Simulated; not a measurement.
# EuN, relaxed from a WC-type start to space group Amm2 (read at 0.02 Å)

Method: PBE+U (U_eff = 6 eV on Eu 4f), scalar-relativistic; collinear spin; PAW, 420 eV, 10×10×10 k-mesh, Gaussian smearing of 0.05 eV; PAW files: the program's generated set soft_2.

```
Eu N
1.0
     3.43557    0.00000    0.00000
    -1.71778    3.00633    0.00000
     0.00000    0.00000    3.12939
Eu N
1 1
Direct
  0.99536 0.99073 0.00000
  0.67130 0.34261 0.50000
```

This is a trial structure; measured cells of the compound in the Crystallography Open Database are in space group Fm-3m (rock salt).

Magnetic state: ferromagnetic, site spin moments Eu 6.09; N -0.28 μB.

The run above is the reference. The same cell was run again with other input settings; several of them aren't fit for production, so the rows show the settings' effect and aren't properties of the material.

```tsv
keys changed	outcome	ΔE (meV/atom)	P (GPa)	gap on the mesh (eV)	cell moment (μB)	largest force component (eV/Å)	SCF iterations	rough core-seconds	new warnings
none (reference)	converged	0.0	0.1	metal	6.02	0.002	–	–	–
basis.ecutrho_ratio: 4 → 12; scf.occupations.width: 0.05 → null; scf.occupations.method: "gaussian" → "tetrahedron"	converged	31.8	7.1	metal	6.00	0.046	38	60	band table not solved further; tetrahedron derivatives may miss energy slope
scf.occupations.width: 0.05 → null; scf.occupations.method: "gaussian" → "tetrahedron"	converged	31.8	7.1	metal	6.00	0.045	38	60	band table not solved further; tetrahedron derivatives may miss energy slope
scf.convergence.dr2_threshold: 1e-09	converged	0.0	0.1	metal	6.02	0.002	35	90	given moment on shells; stress scf threshold loose
```

ΔE is the energy with the smearing extrapolated to zero. It is left out where the change alters the Hamiltonian or the spin treatment. The varied runs start from atomic densities (corrected by the program's trained start where that serves), with the default search for lower states unless a row changes it, while the reference went on from a saved state, so a magnet may end in another state whatever the setting.

Problem. What happens with these changes: scf.convergence.dr2_threshold: 1e-08; hamiltonian.hubbard: {"sites": [{"species": "Eu", "l": "f", "u_eff": 6.0}]} → {"sites": [{"species": "Eu", "l": "f", "u_eff": 8.0}], "double_counting": "fll"}?

Solution. outcome converged, P (GPa) -1.9, gap on the mesh (eV) metal, cell moment (μB) 6.01, largest force component (eV/Å) 0.081, SCF iterations 26, rough core-seconds 50, new warnings given moment on shells; stress scf threshold loose.

4 further runs (cut off, refused for memory, with changed atoms or starts, or in doubt) are left out.

At this volume the pressure is 0.09 GPa.

Of the reference: Open d and f shells can converge to several self-consistent states; this is the one that the run reached. No spin–orbit coupling, a notable omission for heavy elements. Site moments are of spin, integrated over atomic spheres. For an f⁶ shell, the formal count of Eu here, Hund's rules give L = S = 3 and J = 0, a non-magnetic ion. Spin-polarised DFT, with or without U, favours a large spin moment instead, a known failure, so moments and magnetic energies here aren't predictions.

Hardware used for the timed runs behind this: 2 threads of AMD EPYC 9R45 (Zen 5). The hosts were shared with other jobs. The program was a development build.
